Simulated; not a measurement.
KF (CsCl type), relaxed with r2SCAN in a PAW code: the symmetry is Pm-3m (No. 221, cubic); conventional cell a = 3.179 Å, 16.06 Å³ an atom. K has 8 F at 2.75 Å; F has 8 K at 2.75 Å. It was then strained (uniaxial along z, other directions held), atoms relaxed again within the symmetry left. Unstrained, HSE06 gives 8.918 eV (M → Γ, 6×6×6 mesh), and the band edges keep their places in every row. Only one sign of strain is shown, since it lowers the symmetry, and equivalent edge states can then move with another slope on the other side. Stress is positive in compression. Values at 0 K without nuclear motion; spin polarisation is off, and the phase may be a hypothetical one.

Axes as in this cell:
```xyz
2
Lattice="3.1789 0.0000 0.0000 0.0000 3.1789 0.0000 0.0000 0.0000 3.1789" Properties=species:S:1:pos:R:3 pbc="T T T"
K     0.0000    0.0000    0.0000
F     1.5894    1.5894    1.5894
```

| strain (%) | ε | ΔE_g, HSE06 (eV) | Δσ_zz, r2SCAN (GPa) |
| --- | --- | --- | --- |
| -2.49 | -0.0249 | +0.148 | +2.78 |
| -0.71 | -0.0071 | +0.043 | +0.76 |
| -0.36 | -0.0036 | +0.022 | +0.38 |

Fit ΔE_g = a x + b x² to these rows by least squares, with x = ε.
The normal equations take Σx² = 6.834e-04, Σx³ = -1.584e-05, Σx⁴ = 3.871e-07, ΣxΔE = -4.070e-03 and Σx²ΔE = 9.421e-05, and give a = -6.11 eV, b = -6.7 eV; the largest residual is 0.000 eV.

Fit the change of σ_zz in the same way.
Δσ_zz = -105.0 x + (266) x² GPa. The slope, 105 GPa, is C₁₁ in these axes.

Predict the withheld row at -2.03 % (x = -0.0203).
ΔE_g ≈ -6.11 × (-0.0203) + (-6.7) × (-0.0203)² = +0.121 eV, and Δσ_zz ≈ +2.24 GPa. The runs give +0.121 eV and +2.24 GPa, off by 0.000 eV and 0.00 GPa.

Timing: 14 timed runs behind this (inputs of 2 atoms) needed 1.1 to 52 s of wall time each (median 4.5 s), on 2 to 4 threads of Arm Neoverse V1 or Arm Neoverse V2 (where recorded). Among them: r2SCAN single point (5 runs), 1.4 to 2.9 s each on 2 to 4 threads; r2SCAN relaxation, 6.2 s on 2 threads; HSE06 single point (5 runs), 13 to 52 s each on 2 to 4 threads. The times give a sense of scale, and aren't a controlled comparison. Some hosts were shared, and the program was a development build.
